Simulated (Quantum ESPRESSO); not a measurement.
# In2Se2, 1 layer: a series in biaxial strain, part 8 of 9

Aim: how the results for In2Se2, 1 layer change with biaxial strain.

Quantum ESPRESSO 7.5; plane-wave DFT, PBE, GBRV ultrasoft pseudopotentials.

So far. Step 12 (Relaxation with pw.x, 3 %): The relaxation lowers the energy by 6 meV an atom.

### 13. Ground state, 3 %

File m7.scf.in:

```
&control
  prefix = 'm7.scf'
  outdir = './out'
  pseudo_dir = './pseudo'
  calculation = 'scf'
  tprnfor = .true.
/
&system
  ibrav = 0
  nat = 4
  ntyp = 2
  ecutwfc = 40
  ecutrho = 200
  occupations = 'smearing'
  smearing = 'fd'
  degauss = 0.002
  nbnd = 23
/
&electrons
  conv_thr = 1e-09
  mixing_beta = 0.4
  electron_maxstep = 120
  mixing_mode = 'plain'
/
ATOMIC_SPECIES
  Se  78.9710  se_pbe_v1.uspp.F.UPF
  In  114.8180  in_pbe_v1.4.uspp.F.UPF
CELL_PARAMETERS angstrom
  4.20306663660000 0.00000000000000 0.00000000000000
  -2.10153331830000 3.63996248171000 0.00000000000000
  0.00000000000000 0.00000000000000 20.14290946400000
ATOMIC_POSITIONS crystal
  Se  0.333333333300 0.666666666700 0.369730052200
  In  0.000000000000 0.000000000000 0.429704851800
  In  0.000000000000 0.000000000000 0.570295148200
  Se  0.333333333300 0.666666666700 0.630269947800
K_POINTS automatic
  12 12 1 0 0 0
```

Launch:

```
OMP_NUM_THREADS=1 mpirun -n 16 pw.x -nk 8 -in m7.scf.in > m7.scf.out
```

The log of the run:

```text
[banner, memory and clock lines left out]
Program PWSCF v.7.5 starts
[...]
Message from routine setup:
[...]
number of electrons       =        38.00
     number of Kohn-Sham states=           23
     kinetic-energy cutoff     =      40.0000  Ry
     charge density cutoff     =     200.0000  Ry
[...]
number of k points=    19  Fermi-Dirac smearing, width (Ry)=  0.0020
[...]
Dense  grid:    99249 G-vectors     FFT dimensions: (  36,  36, 180)
[...]
negative rho (up, down):  3.416E-04 0.000E+00
     Starting wfcs are   26 randomized atomic wfcs
[...]
negative rho (up, down):  2.682E-04 0.000E+00
[...]
estimated scf accuracy    <       3.85479010 Ry
[...]
negative rho (up, down):  2.773E-04 0.000E+00
[...]
estimated scf accuracy    <       0.04672877 Ry
[...]
negative rho (up, down):  3.757E-04 0.000E+00
[...]
estimated scf accuracy    <       0.01448619 Ry
[...]
negative rho (up, down):  3.653E-04 0.000E+00
[...]
estimated scf accuracy    <       0.00232615 Ry
[...]
negative rho (up, down):  3.408E-04 0.000E+00
[...]
estimated scf accuracy    <       0.00041559 Ry
[...]
negative rho (up, down):  3.416E-04 0.000E+00
[...]
estimated scf accuracy    <       0.00004967 Ry
[...]
negative rho (up, down):  3.386E-04 0.000E+00
[...]
estimated scf accuracy    <       0.00001082 Ry
[...]
negative rho (up, down):  3.381E-04 0.000E+00
[...]
estimated scf accuracy    <       0.00000161 Ry
[...]
negative rho (up, down):  3.381E-04 0.000E+00
[...]
estimated scf accuracy    <       0.00000005 Ry
[...]
negative rho (up, down):  3.385E-04 0.000E+00
[...]
estimated scf accuracy    <       0.00000001 Ry
[...]
negative rho (up, down):  3.394E-04 0.000E+00
[...]
the Fermi energy is    -0.8978 ev
!    total energy              =    -354.30662521 Ry
     estimated scf accuracy    <          6.8E-10 Ry
     smearing contrib. (-TS)   =      -0.00000000 Ry
     internal energy E=F+TS    =    -354.30662521 Ry
[...]
one-electron contribution =   -1048.87292462 Ry
     hartree contribution      =     539.09831343 Ry
     xc contribution           =    -134.86836606 Ry
     ewald contribution        =     290.33635204 Ry
     convergence has been achieved in  11 iterations
     negative rho (up, down):  3.394E-04 0.000E+00
[...]
Total force =     0.000474     Total SCF correction =     0.000148
[...]
```

Run time: 6.5 s. Hardware: 16 MPI ranks of Arm Neoverse V2, shared host; peak memory 1.4 GiB.

Numbers from this step:

```
free energy                          : -4820.5872 eV
Fermi energy                         : -0.8978 eV
valence top, on the run's zero       : -1.391 eV
conduction bottom, on the run's zero : -0.4760 eV
gap by band count                    : 0.9148 eV
```

### 14. SCF with pw.x, 3 %

Level of this step: plane-wave DFT, PBE, PseudoDojo fully relativistic norm-conserving pseudopotentials (Quantum ESPRESSO 7.5).

m7.soc.in, as its differences from the input of step 13:

```diff
@@ -1,3 +1,3 @@
 &control
-  prefix = 'm7.scf'
+  prefix = 'm7.soc'
   outdir = './out'
@@ -11,4 +11,4 @@
   ntyp = 2
-  ecutwfc = 40
-  ecutrho = 200
+  ecutwfc = 78
+  ecutrho = 312
   occupations = 'smearing'
@@ -16,6 +16,8 @@
   degauss = 0.002
-  nbnd = 23
+  noncolin = .true.
+  lspinorb = .true.
+  nbnd = 64
 /
 &electrons
-  conv_thr = 1e-09
+  conv_thr = 1e-07
   mixing_beta = 0.4
@@ -25,4 +27,4 @@
 ATOMIC_SPECIES
-  Se  78.9710  se_pbe_v1.uspp.F.UPF
-  In  114.8180  in_pbe_v1.4.uspp.F.UPF
+  Se  78.9710  Se.dojo-fr-pbe-0.4-standard.upf
+  In  114.8180  In.dojo-fr-pbe-0.4-standard.upf
 CELL_PARAMETERS angstrom
@@ -37,2 +39,2 @@
 K_POINTS automatic
-  12 12 1 0 0 0
+  6 6 1 0 0 0
```

Launch:

```
OMP_NUM_THREADS=1 mpirun -n 16 pw.x -nk 2 -in m7.soc.in > m7.soc.out
```

The log of the run:

```text
[banner, memory and clock lines left out]
Program PWSCF v.7.5 starts
[...]
Message from routine setup:
[...]
number of electrons       =        58.00
     number of Kohn-Sham states=           64
     kinetic-energy cutoff     =      78.0000  Ry
     charge density cutoff     =     312.0000  Ry
[...]
number of k points=     7  Fermi-Dirac smearing, width (Ry)=  0.0020
[...]
Dense  grid:   193667 G-vectors     FFT dimensions: (  45,  45, 216)
[...]
negative rho (up, down):  1.051E-05 0.000E+00
     Starting wfcs are   72 randomized atomic wfcs
[...]
negative rho (up, down):  3.744E-06 0.000E+00
[...]
estimated scf accuracy    <       0.15579904 Ry
[...]
negative rho (up, down):  2.291E-06 0.000E+00
[...]
estimated scf accuracy    <       0.05818436 Ry
[...]
negative rho (up, down):  7.576E-07 0.000E+00
[...]
estimated scf accuracy    <       0.00705578 Ry
[...]
negative rho (up, down):  1.043E-08 0.000E+00
[...]
estimated scf accuracy    <       0.00136662 Ry
[...]
estimated scf accuracy    <       0.00012865 Ry
[...]
estimated scf accuracy    <       0.00001673 Ry
[...]
estimated scf accuracy    <       0.00000075 Ry
[...]
estimated scf accuracy    <       0.00000157 Ry
[...]
the Fermi energy is    -0.3962 ev
!    total energy              =    -750.68933904 Ry
     estimated scf accuracy    <       0.00000001 Ry
     smearing contrib. (-TS)   =      -0.00000000 Ry
     internal energy E=F+TS    =    -750.68933904 Ry
[...]
one-electron contribution =   -2308.76910053 Ry
     hartree contribution      =    1161.81684192 Ry
     xc contribution           =    -176.81028246 Ry
     ewald contribution        =     573.07320203 Ry
     convergence has been achieved in   9 iterations
[...]
Total force =     0.000999     Total SCF correction =     0.000119
[...]
```

It took 32 s on 16 MPI ranks; peak memory 2.1 GiB.

Read from the output:

```
free energy                          : -10213.6488 eV
Fermi energy                         : -0.3962 eV
valence top, on the run's zero       : -0.8849 eV
conduction bottom, on the run's zero : 0.04361 eV
gap by band count                    : 0.9285 eV
```

### 15. Relaxing the ions, 4 %

Level of this step: plane-wave DFT, PBE, GBRV ultrasoft pseudopotentials (Quantum ESPRESSO 7.5).

File m8.relax.in:

```
&control
  prefix = 'm8.relax'
  outdir = './out'
  pseudo_dir = './pseudo'
  nstep = 40
  forc_conv_thr = 0.0003
  calculation = 'relax'
  tstress = .true.
/
&system
  ibrav = 0
  nat = 4
  ntyp = 2
  ecutwfc = 50
  ecutrho = 250
  occupations = 'smearing'
  smearing = 'fd'
  degauss = 0.002
/
&electrons
  conv_thr = 1e-09
  mixing_beta = 0.4
  electron_maxstep = 120
  mixing_mode = 'plain'
/
&ions
/
ATOMIC_SPECIES
  Se  78.9710  se_pbe_v1.uspp.F.UPF
  In  114.8180  in_pbe_v1.4.uspp.F.UPF
CELL_PARAMETERS angstrom
  4.24387310880000 0.00000000000000 0.00000000000000
  -2.12193655440000 3.67530192328000 0.00000000000000
  0.00000000000000 0.00000000000000 20.14290946400000
ATOMIC_POSITIONS crystal
  Se  0.333333333300 0.666666666700 0.366554291900
  In  0.000000000000 0.000000000000 0.429924691000
  In  0.000000000000 0.000000000000 0.570075309000
  Se  0.333333333300 0.666666666700 0.633445708100
K_POINTS automatic
  12 12 1 0 0 0
```

Launch:

```
OMP_NUM_THREADS=1 mpirun -n 16 pw.x -nk 8 -in m8.relax.in > m8.relax.out
```

The log of the run:

```text
[banner, memory and clock lines left out]
Program PWSCF v.7.5 starts
[...]
Message from routine setup:
[...]
number of electrons       =        38.00
     number of Kohn-Sham states=           23
     kinetic-energy cutoff     =      50.0000  Ry
     charge density cutoff     =     250.0000  Ry
[...]
number of k points=    19  Fermi-Dirac smearing, width (Ry)=  0.0020
[...]
Dense  grid:   141497 G-vectors     FFT dimensions: (  45,  45, 192)
[...]
negative rho (up, down):  5.196E-04 0.000E+00
     Starting wfcs are   26 randomized atomic wfcs
[...]
negative rho (up, down):  4.466E-04 0.000E+00
[...]
estimated scf accuracy    <       3.85723118 Ry
[...]
negative rho (up, down):  4.897E-04 0.000E+00
[...]
estimated scf accuracy    <       0.05084913 Ry
[...]
negative rho (up, down):  5.296E-04 0.000E+00
[...]
estimated scf accuracy    <       0.01794832 Ry
[...]
negative rho (up, down):  5.574E-04 0.000E+00
[...]
estimated scf accuracy    <       0.00588641 Ry
[...]
negative rho (up, down):  5.713E-04 0.000E+00
[...]
estimated scf accuracy    <       0.00053894 Ry
[...]
negative rho (up, down):  5.818E-04 0.000E+00
[...]
estimated scf accuracy    <       0.00005872 Ry
[...]
negative rho (up, down):  5.861E-04 0.000E+00
[...]
estimated scf accuracy    <       0.00001135 Ry
[...]
negative rho (up, down):  5.886E-04 0.000E+00
[...]
estimated scf accuracy    <       0.00000268 Ry
[...]
negative rho (up, down):  5.904E-04 0.000E+00
[...]
estimated scf accuracy    <       0.00000010 Ry
[...]
negative rho (up, down):  5.916E-04 0.000E+00
[...]
estimated scf accuracy    <       0.00000004 Ry
[...]
negative rho (up, down):  5.922E-04 0.000E+00
[...]
estimated scf accuracy    <          4.6E-09 Ry
[...]
negative rho (up, down):  5.932E-04 0.000E+00
[...]
the Fermi energy is    -1.0581 ev
!    total energy              =    -354.30853992 Ry
     estimated scf accuracy    <          3.0E-10 Ry
     smearing contrib. (-TS)   =      -0.00000000 Ry
     internal energy E=F+TS    =    -354.30853992 Ry
[...]
one-electron contribution =   -1021.88454327 Ry
     hartree contribution      =     525.46637474 Ry
     xc contribution           =    -134.79113669 Ry
     ewald contribution        =     276.90076530 Ry
     convergence has been achieved in  12 iterations
     negative rho (up, down):  5.932E-04 0.000E+00
[...]
Total force =     0.036770     Total SCF correction =     0.000093
[...]
negative rho (up, down):  5.932E-04 0.000E+00
[...]
negative rho (up, down):  5.994E-04 0.000E+00
[...]
negative rho (up, down):  5.955E-04 0.000E+00
[...]
estimated scf accuracy    <       0.00045129 Ry
[...]
negative rho (up, down):  5.952E-04 0.000E+00
[...]
estimated scf accuracy    <       0.00040051 Ry
[...]
negative rho (up, down):  5.949E-04 0.000E+00
[...]
estimated scf accuracy    <       0.00000218 Ry
[...]
negative rho (up, down):  5.947E-04 0.000E+00
[...]
estimated scf accuracy    <       0.00000072 Ry
[...]
negative rho (up, down):  5.947E-04 0.000E+00
[...]
estimated scf accuracy    <       0.00000003 Ry
[...]
negative rho (up, down):  5.947E-04 0.000E+00
[...]
estimated scf accuracy    <          5.1E-09 Ry
[...]
negative rho (up, down):  5.948E-04 0.000E+00
[...]
the Fermi energy is    -1.0482 ev
!    total energy              =    -354.30968895 Ry
     estimated scf accuracy    <          2.5E-10 Ry
     smearing contrib. (-TS)   =      -0.00000000 Ry
     internal energy E=F+TS    =    -354.30968895 Ry
[...]
one-electron contribution =   -1021.48157707 Ry
     hartree contribution      =     525.27573873 Ry
     xc contribution           =    -134.80035338 Ry
     ewald contribution        =     276.69650277 Ry
     convergence has been achieved in   7 iterations
     negative rho (up, down):  5.948E-04 0.000E+00
[...]
Total force =     0.025942     Total SCF correction =     0.000011
[...]
negative rho (up, down):  5.948E-04 0.000E+00
[...]
negative rho (up, down):  6.021E-04 0.000E+00
[...]
negative rho (up, down):  5.983E-04 0.000E+00
[...]
estimated scf accuracy    <       0.00037618 Ry
[...]
negative rho (up, down):  5.981E-04 0.000E+00
[...]
estimated scf accuracy    <       0.00032128 Ry
[...]
negative rho (up, down):  5.979E-04 0.000E+00
[...]
estimated scf accuracy    <       0.00000226 Ry
[...]
negative rho (up, down):  5.979E-04 0.000E+00
[...]
estimated scf accuracy    <       0.00000070 Ry
[...]
negative rho (up, down):  5.980E-04 0.000E+00
[...]
estimated scf accuracy    <       0.00000003 Ry
[...]
negative rho (up, down):  5.981E-04 0.000E+00
[...]
estimated scf accuracy    <          6.6E-09 Ry
[...]
negative rho (up, down):  5.981E-04 0.000E+00
[...]
estimated scf accuracy    <          3.1E-10 Ry
[...]
negative rho (up, down):  5.982E-04 0.000E+00
[...]
the Fermi energy is    -1.0376 ev
!    total energy              =    -354.31049453 Ry
     estimated scf accuracy    <          9.9E-11 Ry
     smearing contrib. (-TS)   =      -0.00000000 Ry
     internal energy E=F+TS    =    -354.31049453 Ry
[...]
one-electron contribution =   -1021.51438015 Ry
     hartree contribution      =     525.30248015 Ry
     xc contribution           =    -134.81063590 Ry
     ewald contribution        =     276.71204137 Ry
     convergence has been achieved in   8 iterations
     negative rho (up, down):  5.982E-04 0.000E+00
[...]
Total force =     0.015755     Total SCF correction =     0.000053
[...]
negative rho (up, down):  5.982E-04 0.000E+00
[...]
negative rho (up, down):  6.094E-04 0.000E+00
[...]
negative rho (up, down):  6.042E-04 0.000E+00
[...]
estimated scf accuracy    <       0.00039640 Ry
[...]
negative rho (up, down):  6.040E-04 0.000E+00
[...]
estimated scf accuracy    <       0.00031710 Ry
[...]
negative rho (up, down):  6.044E-04 0.000E+00
[...]
estimated scf accuracy    <       0.00000351 Ry
[...]
negative rho (up, down):  6.047E-04 0.000E+00
[...]
estimated scf accuracy    <       0.00000090 Ry
[...]
negative rho (up, down):  6.050E-04 0.000E+00
[...]
estimated scf accuracy    <       0.00000006 Ry
[...]
negative rho (up, down):  6.052E-04 0.000E+00
[...]
estimated scf accuracy    <       0.00000002 Ry
[...]
negative rho (up, down):  6.054E-04 0.000E+00
[...]
estimated scf accuracy    <       0.00000073 Ry
[...]
negative rho (up, down):  6.084E-04 0.000E+00
[...]
estimated scf accuracy    <       0.00000013 Ry
[...]
negative rho (up, down):  6.085E-04 0.000E+00
[...]
estimated scf accuracy    <          6.8E-09 Ry
[...]
negative rho (up, down):  6.085E-04 0.000E+00
[...]
estimated scf accuracy    <          1.5E-09 Ry
[...]
negative rho (up, down):  6.086E-04 0.000E+00
[...]
estimated scf accuracy    <          8.2E-11 Ry
[...]
negative rho (up, down):  6.087E-04 0.000E+00
[...]
the Fermi energy is    -1.0180 ev
!    total energy              =    -354.31119546 Ry
     estimated scf accuracy    <          5.8E-12 Ry
     smearing contrib. (-TS)   =      -0.00000000 Ry
     internal energy E=F+TS    =    -354.31119545 Ry
[...]
one-electron contribution =   -1025.41258587 Ry
     hartree contribution      =     527.26563592 Ry
     xc contribution           =    -134.83500937 Ry
     ewald contribution        =     278.67076386 Ry
     convergence has been achieved in   8 iterations
     negative rho (up, down):  6.087E-04 0.000E+00
[...]
Total force =     0.008498     Total SCF correction =     0.000005
[...]
negative rho (up, down):  6.087E-04 0.000E+00
[...]
negative rho (up, down):  6.087E-04 0.000E+00
[...]
negative rho (up, down):  6.081E-04 0.000E+00
[...]
estimated scf accuracy    <       0.00022141 Ry
[...]
negative rho (up, down):  6.081E-04 0.000E+00
[...]
estimated scf accuracy    <       0.00012742 Ry
[...]
negative rho (up, down):  6.083E-04 0.000E+00
[...]
estimated scf accuracy    <       0.00000208 Ry
[...]
negative rho (up, down):  6.085E-04 0.000E+00
[...]
estimated scf accuracy    <       0.00000037 Ry
[...]
negative rho (up, down):  6.087E-04 0.000E+00
[...]
estimated scf accuracy    <       0.00000003 Ry
[...]
negative rho (up, down):  6.089E-04 0.000E+00
[...]
estimated scf accuracy    <          3.2E-09 Ry
[...]
negative rho (up, down):  6.090E-04 0.000E+00
[...]
estimated scf accuracy    <          6.0E-10 Ry
[...]
negative rho (up, down):  6.091E-04 0.000E+00
[...]
estimated scf accuracy    <          2.3E-11 Ry
[...]
negative rho (up, down):  6.092E-04 0.000E+00
[...]
the Fermi energy is    -1.0153 ev
!    total energy              =    -354.31135751 Ry
     estimated scf accuracy    <          2.1E-12 Ry
     smearing contrib. (-TS)   =      -0.00000000 Ry
     internal energy E=F+TS    =    -354.31135751 Ry
[...]
one-electron contribution =   -1028.76574960 Ry
     hartree contribution      =     528.94044973 Ry
     xc contribution           =    -134.84160239 Ry
     ewald contribution        =     280.35554475 Ry
     convergence has been achieved in   9 iterations
     negative rho (up, down):  6.092E-04 0.000E+00
[...]
Total force =     0.007834     Total SCF correction =     0.000002
[...]
negative rho (up, down):  6.092E-04 0.000E+00
[...]
negative rho (up, down):  6.076E-04 0.000E+00
[...]
negative rho (up, down):  6.061E-04 0.000E+00
[...]
estimated scf accuracy    <       0.00095665 Ry
[...]
negative rho (up, down):  6.062E-04 0.000E+00
[...]
estimated scf accuracy    <       0.00060889 Ry
[...]
negative rho (up, down):  6.067E-04 0.000E+00
[...]
estimated scf accuracy    <       0.00000629 Ry
[...]
negative rho (up, down):  6.075E-04 0.000E+00
[...]
estimated scf accuracy    <       0.00000161 Ry
[...]
negative rho (up, down):  6.081E-04 0.000E+00
[...]
estimated scf accuracy    <       0.00000007 Ry
[...]
negative rho (up, down):  6.086E-04 0.000E+00
[...]
estimated scf accuracy    <          8.1E-09 Ry
[...]
negative rho (up, down):  6.088E-04 0.000E+00
[...]
estimated scf accuracy    <          1.2E-09 Ry
[...]
negative rho (up, down):  6.090E-04 0.000E+00
[...]
estimated scf accuracy    <          5.9E-11 Ry
[...]
negative rho (up, down):  6.092E-04 0.000E+00
[...]
the Fermi energy is    -1.0132 ev
!    total energy              =    -354.31153139 Ry
     estimated scf accuracy    <          9.5E-12 Ry
     smearing contrib. (-TS)   =      -0.00000000 Ry
     internal energy E=F+TS    =    -354.31153139 Ry
[...]
one-electron contribution =   -1034.60540405 Ry
     hartree contribution      =     531.85452819 Ry
     xc contribution           =    -134.85051981 Ry
     ewald contribution        =     283.28986428 Ry
     convergence has been achieved in   9 iterations
     negative rho (up, down):  6.092E-04 0.000E+00
[...]
Total force =     0.004831     Total SCF correction =     0.000009
[...]
negative rho (up, down):  6.092E-04 0.000E+00
[...]
negative rho (up, down):  6.066E-04 0.000E+00
[...]
negative rho (up, down):  6.081E-04 0.000E+00
[...]
estimated scf accuracy    <       0.00020721 Ry
[...]
negative rho (up, down):  6.088E-04 0.000E+00
[...]
estimated scf accuracy    <       0.00011943 Ry
[...]
negative rho (up, down):  6.093E-04 0.000E+00
[...]
estimated scf accuracy    <       0.00000095 Ry
[...]
negative rho (up, down):  6.097E-04 0.000E+00
[...]
estimated scf accuracy    <       0.00000022 Ry
[...]
negative rho (up, down):  6.099E-04 0.000E+00
[...]
estimated scf accuracy    <       0.00000001 Ry
[...]
negative rho (up, down):  6.101E-04 0.000E+00
[...]
estimated scf accuracy    <          9.5E-10 Ry
[...]
negative rho (up, down):  6.102E-04 0.000E+00
[...]
estimated scf accuracy    <          1.8E-10 Ry
[...]
negative rho (up, down):  6.102E-04 0.000E+00
[...]
estimated scf accuracy    <          1.9E-11 Ry
[...]
negative rho (up, down):  6.103E-04 0.000E+00
[...]
the Fermi energy is    -1.0141 ev
!    total energy              =    -354.31156620 Ry
     estimated scf accuracy    <          8.7E-13 Ry
     smearing contrib. (-TS)   =      -0.00000000 Ry
     internal energy E=F+TS    =    -354.31156620 Ry
[...]
one-electron contribution =   -1036.84372199 Ry
     hartree contribution      =     532.96956363 Ry
     xc contribution           =    -134.85210729 Ry
     ewald contribution        =     284.41469945 Ry
     convergence has been achieved in   9 iterations
     negative rho (up, down):  6.103E-04 0.000E+00
[...]
Total force =     0.001860     Total SCF correction =     0.000003
[...]
negative rho (up, down):  6.103E-04 0.000E+00
[...]
negative rho (up, down):  6.095E-04 0.000E+00
[...]
negative rho (up, down):  6.099E-04 0.000E+00
[...]
estimated scf accuracy    <       0.00000562 Ry
[...]
negative rho (up, down):  6.100E-04 0.000E+00
[...]
estimated scf accuracy    <       0.00000416 Ry
[...]
negative rho (up, down):  6.101E-04 0.000E+00
[...]
estimated scf accuracy    <       0.00000004 Ry
[...]
negative rho (up, down):  6.102E-04 0.000E+00
[...]
estimated scf accuracy    <       0.00000001 Ry
[...]
negative rho (up, down):  6.102E-04 0.000E+00
[...]
estimated scf accuracy    <          5.0E-10 Ry
[...]
negative rho (up, down):  6.103E-04 0.000E+00
[...]
estimated scf accuracy    <          1.0E-10 Ry
[...]
negative rho (up, down):  6.103E-04 0.000E+00
[...]
the Fermi energy is    -1.0152 ev
!    total energy              =    -354.31157183 Ry
     estimated scf accuracy    <          5.9E-12 Ry
     smearing contrib. (-TS)   =      -0.00000000 Ry
     internal energy E=F+TS    =    -354.31157183 Ry
[...]
one-electron contribution =   -1036.83070727 Ry
     hartree contribution      =     532.96177062 Ry
     xc contribution           =    -134.85078991 Ry
     ewald contribution        =     284.40815473 Ry
     convergence has been achieved in   7 iterations
     negative rho (up, down):  6.103E-04 0.000E+00
[...]
Total force =     0.000432     Total SCF correction =     0.000008
[...]
negative rho (up, down):  6.103E-04 0.000E+00
[...]
```

Run time: 95 s. Hardware: 16 MPI ranks; peak memory 1.8 GiB.

(Part 8 of 9 ends here.)

[Logs are printed without paths, hosts, clocks, repeated set-up lines and the standing remarks that a program may print on its own settings, such as how far it seeks lower states.]

[Hosts, paths, dates, database ids (printed as entryN), source tags and the programs' standing remarks are cut or masked in the printed files.]

[Maps of the electrostatic potential energy from the unnamed code leave out the sawtooth potential of an applied field or a dipole correction, so their vacuum need not be flat; planar profiles and work functions include it.]
